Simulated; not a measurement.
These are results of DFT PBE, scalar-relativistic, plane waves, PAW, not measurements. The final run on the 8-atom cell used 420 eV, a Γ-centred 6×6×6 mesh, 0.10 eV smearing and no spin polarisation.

Formation energies are uncorrected and count from the elements' standard states at the same level.

Problem. Find a candidate trigonal metal that holds Ru and 1 more element, with a formation energy near −0.12 eV/atom and a density near 7.94 g/cm³, in a cell of 8 atoms. Its symmetry should be R-3c (No. 167).

Solution. Te₃Ru, space group R-3c (No. 167). Te is surrounded by 2 Ru at 2.64 Å; around Ru lie 6 Te at 2.64 Å.

```
Te Ru
1.0
     3.31375    1.91319    5.31775
    -3.31375    1.91319    5.31775
     0.00000   -3.82638    5.31775
Te Ru
6 2
Cartesian
  -1.2358 -1.9132 6.6472
  2.2748 -0.1136 6.6472
  -1.0390 2.0268 6.6472
  1.2358 1.9132 9.3061
  -2.2748 0.1136 9.3061
  1.0390 -2.0268 9.3061
  0.0000 0.0000 7.9766
  0.0000 0.0000 0.0000
```

The volume per atom is 25.29 Å³, the density is 7.94 g/cm³ and the energy over the elements is −0.12 eV/atom. The gap on the 6×6×6 mesh of the 8-atom cell is 0 eV (a metal).

The cell was found from a structure generator's guess, not taken from experiment. Other answers may fit too; this one was computed.

Spin–orbit coupling, which can matter for Te, is left out. The reference form of Te is held partly by dispersion forces, which this level lacks. Symmetry constrained the relaxation, so the result can be a saddle point.

Wall time of the runs with 8 atoms in the input, where recorded: PBE single point (2 runs), 14 to 40 s each; PBE cell relaxation (2 runs), 1.8 to 5 min each. They ran on one thread of Arm Neoverse N1. Launch command: `dft run input.yaml --threads 1 --pin off --max-ram 2560MiB --backend cpu --events-out ev --progress --plain --runs-dir out`. The times give a sense of scale, and aren't a controlled comparison. The hosts were shared with other jobs. The program was a development build.
